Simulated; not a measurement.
This Cd4Te3Se structure is the end of a relaxation. The cell was found from a structure generator's guess, not taken from experiment.

Method: DFT PBE, scalar-relativistic, plane waves, PAW. Cutoff 420 eV, Γ-centred mesh, Gaussian smearing, no spin polarisation.

```
Cd Te Se
1.0
     4.61101    0.00000    0.00000
     0.00000    4.61101    0.00000
     0.00000    0.00000   12.99241
Cd Te Se
4 3 1
Direct
  0.50000 0.00000 0.62973
  0.00000 0.50000 0.88816
  0.50000 0.00000 0.11184
  0.00000 0.50000 0.37027
  0.50000 0.50000 0.24091
  0.00000 0.00000 0.50000
  0.50000 0.50000 0.75909
  0.00000 0.00000 0.00000
```

The zero of energy is the elements' standard structures at the same level; no fitted shifts are applied.

(1) What space group does it have?

(2) How far does it lie from the elements in energy?

(3) Is it a metal?

Answers

(1) P-4m2 (No. 115), with Te and Se ordered on zinc blende sites. Conventional cell: a = 4.611 Å, c = 12.992 Å. Cd on its first site is surrounded by 4 Te at 2.85–2.86 Å; Cd on its second site is surrounded by 2 Se at 2.73 Å and 2 Te at 2.85 Å; Te on a site of symmetry 2mm is surrounded by 4 Cd at 2.85 Å; Se has 4 Cd at 2.73 Å; 1 more site not described.

(2) −0.498 eV/atom. Whether it is stable depends on the other phases of the system, which aren't compared here.

(3) No, the gap on the 8×8×4 mesh is 0.48 eV.

The last run used an 8×8×4 mesh (in the run's order of axes) for its 8-atom cell and Gaussian smearing of 0.02 eV. These runs have no spin–orbit coupling, which can matter for Te. Kohn–Sham gaps at this level usually fall short of measured ones. The missing spin–orbit coupling can work the other way here. The reference forms of Se and Te are held partly by dispersion forces, which this level lacks. A later test with randomly moved atoms came back to the same energy, though modes that don't fit the test's cell weren't probed.

Wall-clock times with 8 atoms in the input, where recorded: PBE single point, 9.1 s; PBE cell relaxation, 1.8 min. They ran on 4 threads of Arm Neoverse N1. Launch command: `dft run input.yaml --threads 4 --pin off --max-ram 8192MiB --backend cpu --events-out ev --progress --plain --runs-dir out`. The times give a sense of scale, and aren't a controlled comparison. The hosts were shared, and the program was a development build.
